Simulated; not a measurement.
## Two states of TiO

```
Ti O
1.0
     4.48786    2.24393    2.24393
     2.24393    4.48786    2.24393
     2.24393    2.24393    4.48786
Ti O
2 2
Direct
  0.00000 0.00000 0.00000
  0.50000 0.50000 0.50000
  0.25000 0.25000 0.25000
  0.75000 0.75000 0.75000
```

The numbers come from plane-wave PAW DFT: PBE, with U_eff = 4.34 eV on Ti d (all-electron-ortho-atomic projectors), 420 eV, 7×7×7 Γ-centred k points, fermi-dirac occupations (width 0.032 eV). Nothing was relaxed.

State A: Ti1 up, Ti2 down (collinear spin). State B: Ti1 up, Ti2 up (collinear spin).

Which state is lower, and how do they differ?

State A is lower by 67.0 meV an atom at zero smearing.

```tsv
state	free energy (meV/atom)	largest moment in a small sphere (μB)	net moment (μB/cell)	gap on mesh (eV)	pressure (GPa)	largest force (eV/Å)
A	0.0	1.39	0.00	1.36	5.5	0.00
B	67.0	1.43	4.00	0.75	8.9	0.00
```

Origin: a known structure type with other elements, at an estimated volume, so it need not be a known compound. Caveats: an odd or shifted mesh can miss the band edges, so this level's true gap may be smaller.

Time and hardware: of two timed runs behind this (inputs of 4 atoms), the shorter took 49 s of wall time and the longer 55 s, on one thread (processor not recorded). The program was a development build.
